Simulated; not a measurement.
This trial cell of Na3FeO3 was written down by chemical analogy (C2/m, No. 12). Its size is a guess.

```cif
data_structure
_symmetry_space_group_name_H-M 'C2/m'
_symmetry_Int_Tables_number 12
_cell_length_a 6.4900
_cell_length_b 10.1300
_cell_length_c 5.9300
_cell_angle_alpha 90.000
_cell_angle_beta 102.300
_cell_angle_gamma 90.000
_cell_volume 380.91
loop_
_atom_site_label
_atom_site_type_symbol
_atom_site_symmetry_multiplicity
_atom_site_Wyckoff_symbol
_atom_site_fract_x
_atom_site_fract_y
_atom_site_fract_z
_atom_site_occupancy
Na1 Na 4 g 0.50000 0.13000 0.00000 1
Na2 Na 4 f 0.25000 0.25000 0.50000 1
Na3 Na 4 i 0.25000 0.00000 0.50000 1
Fe1 Fe 4 g 0.50000 0.63500 0.00000 1
O1 O 8 j 0.52000 0.73500 0.75000 1
O2 O 4 i 0.80000 0.00000 0.00000 1
```

These are results of an electronic-structure code, DFT PBE, scalar-relativistic, plane waves, PAW, not measurements. Cutoff 420 eV, Gaussian smearing, Γ-centred meshes. Cell and atoms relax first on a coarse mesh, the cell is then made exact in the group found at 0.06 to 0.08 Å, and last on a converged mesh; the steps can't lower the symmetry of their start. Collinear spin, starting moments Fe 4.0 (×2) μB.

A guess keeps its type if space group and coordination stay and the shape of the cell changes little (axis ratios within about 15 %, angles within 6°); the volume may change.

Task: Does this structure survive the relaxation?

Result: It doesn't keep its type. The symmetry stays C2/m (No. 12). The volume per atom grows by 1.5 %, from 13.6 to 13.8 Å³. The shortest distance stays 1.82 Å (Fe–O). Counting neighbours within 15 % of an atom's shortest distance, the start has Fe 4, Na 2/4, O 2/3 and the end Fe 4, Na 2/4/5, O 1/2. In detail, at the end around Na on a site of symmetry 2 lie 2 O at 2.28 Å, 2 O at 2.63 Å, 2 O at 2.79 Å and 3 Fe at 2.94–2.97 Å; Fe has 2 O at 1.82 Å, 2 O at 1.99 Å, 1 Fe at 2.39 Å and 3 Na at 2.94–2.97 Å; O on a site of symmetry 1 has 1 Fe at 1.82 Å and 4 Na at 2.27–2.48 Å; 3 more sites not described.

```cif
data_structure
_symmetry_space_group_name_H-M 'C2/m'
_symmetry_Int_Tables_number 12
_cell_length_a 5.7166
_cell_length_b 12.0470
_cell_length_c 5.8991
_cell_angle_alpha 90.000
_cell_angle_beta 107.810
_cell_angle_gamma 90.000
_cell_volume 386.78
loop_
_atom_site_label
_atom_site_type_symbol
_atom_site_symmetry_multiplicity
_atom_site_Wyckoff_symbol
_atom_site_fract_x
_atom_site_fract_y
_atom_site_fract_z
_atom_site_occupancy
Na1 Na 4 g 0.00000 0.65463 0.00000 1
Na2 Na 4 f 0.75000 0.75000 0.50000 1
Na3 Na 4 i 0.24830 0.00000 0.57753 1
Fe1 Fe 4 g 0.50000 0.59909 0.00000 1
O1 O 8 j 0.60150 0.65939 0.76348 1
O2 O 4 i 0.72423 0.00000 0.82789 1
```

The last run used collinear spin, an 8×8×6 mesh (in the run's order of axes) for its 14-atom cell and Gaussian smearing of 0.01 eV. No Hubbard U is applied to the 3d shell of Fe. Another magnetic order may lie lower. Symmetry constrained the relaxation, so the result can be a saddle point.

In counts of neighbours, a slash parts the counts of unlike sites.

Run times: 3 of the runs behind this (PBE cell relaxation; inputs of 14 atoms) took 2.1 to 8.8 min of wall time each, on one thread of Intel Xeon 6975P-C (Granite Rapids). Launch command: `dft run input.yaml --threads 1 --pin off --max-ram 2560MiB --backend cpu --events-out ev --progress --plain --runs-dir out`. The hosts were shared, and the program was a development build.
